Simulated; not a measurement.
## Course of a relaxation: Zr₃Si₂

A trial structure of Zr₃Si₂ was built thus: random cell by space group and Wyckoff sites (P4/mmm, No. 123). The dimensions are guesses.

```yaml
crystal:
  lattice:
    - [3.84830, 0.00000, 0.00000]
    - [0.00000, 3.84830, 0.00000]
    - [0.00000, 0.00000, 6.00566]
  atoms:
    - { symbol: Zr, position: [0.50000, 0.50000, 0.50000] }
    - { symbol: Zr, position: [0.00000, 0.00000, 0.30821] }
    - { symbol: Zr, position: [0.00000, 0.00000, 0.69179] }
    - { symbol: Si, position: [0.50000, 0.50000, 0.00000] }
    - { symbol: Si, position: [0.00000, 0.00000, 0.00000] }
```

Theory: DFT PBE, scalar-relativistic, plane waves, PAW. Cutoff 420 eV, Gaussian smearing, Γ-centred meshes. Cell and atoms relax first on a coarse mesh and then on a finer one. In between, the cell is made exact in the group found at 0.06 Å. In metals the finer mesh still leaves noise of several meV/atom or more. The steps can't lower the symmetry of their start. No spin polarisation in the relaxation; trial moments died out in a coarse test.

Steps on the 4×4×4 mesh (5 atoms, 18 steps). The free energy counts from the last step; the plane-wave basis is renewed at times, which shifts energy and pressure.

```tsv
step	ΔF (meV/atom)	V (Å³/atom)	P (GPa)	largest force component (eV/Å)
1	2276.4	17.79	48.37	13.712
2	1314.8	18.70	32.60	2.850
3	900.5	19.73	20.37	1.540
4	626.2	20.59	12.81	0.326
5	451.2	21.38	7.21	0.278
6	329.5	21.77	3.92	0.092
7	246.3	21.83	2.31	0.215
8	191.3	21.93	0.30	0.095
9	145.1	21.39	0.85	0.353
10	138.5	21.00	0.46	0.176
11	134.0	21.30	-0.01	0.001
12	70.0	21.30	2.66	0.037
13	46.4	21.60	1.17	0.082
14	27.3	21.72	0.66	0.269
15	5.7	21.63	0.60	0.139
16	1.6	21.65	0.10	0.067
17	0.6	21.71	-0.08	0.029
18	0.0	21.71	-0.06	0.031
```

The relaxed structure, after a last relaxation on the converged mesh:

Space group P4/mmm (No. 123). a = 3.364 Å, b = 3.364 Å, c = 9.543 Å, α = 90.00°, β = 90.00°, γ = 90.00°
| atom | site | symmetry | x | y | z |
| --- | --- | --- | --- | --- | --- |
| Zr | 1d | 4/mmm | 0.5000 | 0.5000 | 0.5000 |
| Zr | 2g | 4mm | 0.0000 | 0.0000 | 0.2782 |
| Si | 1c | 4/mmm | 0.5000 | 0.5000 | 0.0000 |
| Si | 1a | 4/mmm | 0.0000 | 0.0000 | 0.0000 |

The symmetry stays P4/mmm (No. 123). The volume per atom grows by 21.4 %, from 17.8 to 21.6 Å³. The shortest distance goes from 1.85 Å (Zr–Si) to 2.38 Å (Si–Si). The ratio c/a of the conventional cell changes by a factor of 1.82. The energy falls by about 2.3 eV/atom (the start's value is from the coarse mesh). Zr on a site of symmetry 4/mmm is surrounded by 12 Zr at 3.18–3.36 Å; around Zr on a site of symmetry 4mm lie 1 Si at 2.66 Å and 8 Zr at 3.18–3.36 Å; Si on its first site is surrounded by 4 Si at 2.38 Å; 1 more site not described.

```json
{
 "Volume per atom": "21.60 Å³",
 "Density": "5.07 g/cm³",
 "Energy over the elements": "+0.22 eV/atom",
 "Gap on the 12×12×4 mesh of the 5-atom cell": "0 eV (a metal)"
}
```

Energies over the elements count from the elements' standard structures at the same level, with no fitted energy shifts.

The last run used Gaussian smearing of 0.10 eV. A structure relaxed within its symmetry needn't be a true minimum. In all, the 4 runs took 5.5 min on 1 thread of Intel(R) Xeon(R) Processor @ 2.50GHz (Skylake/Cascade Lake), with other jobs on the host. Another cell of Zr3Si2 relaxed alike, in P-3m1, lies 0.69 eV/atom lower, so this cell isn't the stable form at this level.
